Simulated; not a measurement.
An input:

```yaml
crystal:
  lattice:
    - [-1.6555122999, 1.6546636344, 1.2453596426]
    - [1.6546636344, -1.6555122999, 1.2453596426]
    - [2.9840936503, 2.9840936503, -1.2469139749]
  atoms:
    - { symbol: Fe, position: [0.9999500018, 4.99982e-05, 0.0], spin: 2.834 }
    - { symbol: Fe, position: [0.7500499982, 0.2499500018, 0.5], spin: 2.834 }
hamiltonian:
  xc: r2scan
  pseudopotentials:
    kind: paw
    paw:
      Fe: "pseudopotentials/Fe.paw"
basis:
  ecutwfc: 500
  fft_grid_basis: typed
kpoints:
  mp_grid: { grid: [17, 17, 9], shift: [0, 0, 0] }
magnetization:
  spin_polarized: true
scf:
  occupations: { method: fermi_dirac, width: 0.05 }
  lower_state_search: "off"
output:
  stress: true
```

and its output:

```
Engine: dft, x86_64-unknown-linux-gnu
Pseudopotentials: kind: paw
Pseudopotential: Fe, paw, valence charge 16, recommended cutoff 500 eV (meta_gga) 
Functional definition: r2SCAN
  parameter k0 = 0.174
  parameter k1 = 0.065
  parameter a1 = 4.9479
  exchange = r2scan_x(k0 = k0, k1 = k1, a1 = a1)
  correlation = r2scan_c
Crystal: 2 atoms, lattice volume = 24.600 Å³
Basis set: ecut = 500 eV, 619 PW (Γ), exchange–correlation on 80×80×144 points (64 copies of the dense FFT grid, shifted against one another)
Bands: 23, of which v1, the nominal top of the filled ones, is band 16 counted from 1 (15 counted from 0)
Symmetry: 4 space group operations
Space group: C2/c (ITA 15), of the structure as read, at distance tolerance 2.9e-5 Å
Magnetic group: BNS 15.85 (UNI 92), of the structure as read, at distance tolerance 2.9e-5 Å
k-points: 693 of 2601
Non-local potential: Fe, projectors of the file, l = 0: 3, l = 1: 2, l = 2: 3, l = 3: 1
PAW form: soft (Blöchl's): semilocal exchange-correlation on the pseudo side does not see the compensation charge
PAW frozen core: Fe, regenerated for the run's functional (the file was generated under x = pbe(κ = 0.804, μ = 0.2195149727645171), c = pbe(β = 0.06672455060314922))
PAW one-centre angular grid: Fe, 590 points (default); XC on 160 Gauss nodes
Initial density: superposition of atomic densities (chi_scale 0.1, normalization cell)
Starting moments: Σ|m| = 5.668 μB on 2 of 2 sites
Initial wavefunctions: pseudopotential atomic-orbital guess
Functional: x = r2scan, c = r2scan; τ floored in thin density (d = 2e-4 eV/Å³)
iter 1 solved again at ethr=9.05e-4 eV; its pass at ethr=3.10e-3 eV (dr2=2.90e-1 eV) is discarded
SCF iter   1: F=-8971.190161 eV  HF=-8970.470625 eV  |F-HF|=7.20e-1  |Δ(HF+E_count)|=         —  Δρ=5.11e-2 (↑1.33e-2 ↓5.11e-2)  dr2=2.91e-1  dr2_τ=2.96e-2  dr2_m=1.96e-1  M=5.436 μB ∫|m|=5.487 μB  β_m=1.00  ethr=9.05e-4  ⟨swp⟩=1.0  Hψ=175760  notcnv=0
SCF iter   2: F=-8971.523013 eV  HF=-8970.973744 eV  |F-HF|=5.49e-1  |Δ(HF+E_count)|=   5.03e-1  Δρ=2.73e-2 (↑8.54e-3 ↓2.73e-2)  dr2=7.77e-2  dr2_τ=2.39e-3  dr2_m=5.52e-2  M=5.375 μB ∫|m|=5.719 μB  β_m=1.00  ethr=9.05e-4  ⟨swp⟩=2.7  Hψ=66955  notcnv=0  defer=8  κ⁻¹=1.0e0(r=1)
SCF iter   3: F=-8971.588040 eV  HF=-8971.149244 eV  |F-HF|=4.39e-1  |Δ(HF+E_count)|=   1.76e-1  Δρ=1.08e-2 (↑6.83e-3 ↓1.08e-2)  dr2=1.03e-2  dr2_τ=2.80e-4  dr2_m=1.14e-2  M=5.373 μB ∫|m|=5.847 μB  β_m=1.00  ethr=2.43e-4  ⟨swp⟩=2.6  Hψ=70171  notcnv=0  defer=1484  κ⁻¹=1.5e-2(r=2)
SCF iter   4: F=-8971.607149 eV  HF=-8971.317397 eV  |F-HF|=2.90e-1  |Δ(HF+E_count)|=   1.68e-1  Δρ=5.42e-3 (↑5.42e-3 ↓2.66e-3)  dr2=1.89e-3  dr2_τ=3.32e-5  dr2_m=2.97e-3  M=5.386 μB ∫|m|=5.913 μB  β_m=1.00  ethr=3.21e-5  ⟨swp⟩=2.6  Hψ=71120  notcnv=0  defer=1605  κ⁻¹=8.5e-4(r=3)
SCF iter   5: F=-8971.615103 eV  HF=-8971.444526 eV  |F-HF|=1.71e-1  |Δ(HF+E_count)|=   1.27e-1  Δρ=2.96e-3 (↑2.96e-3 ↓1.76e-3)  dr2=3.42e-4  dr2_τ=1.75e-5  dr2_m=1.14e-3  M=5.403 μB ∫|m|=5.952 μB  β_m=1.00  ethr=5.92e-6  ⟨swp⟩=2.0  Hψ=66024  notcnv=0  defer=1676  κ⁻¹=2.6e-5(r=4)
```

The calculation hadn't finished when its time ran out.

The r2SCAN equation of state behind this (2 atoms in its input) was stopped at its time limit after 2.7 min of wall time on one thread of Intel Xeon Platinum 8259CL (Skylake/Cascade Lake). Launch command: `dft run input.yaml --threads 1 --pin off --max-ram 3584MiB --backend cpu --events-out ev --progress --plain --runs-dir out`. The host was shared, so the time is rough. The program was a development build.
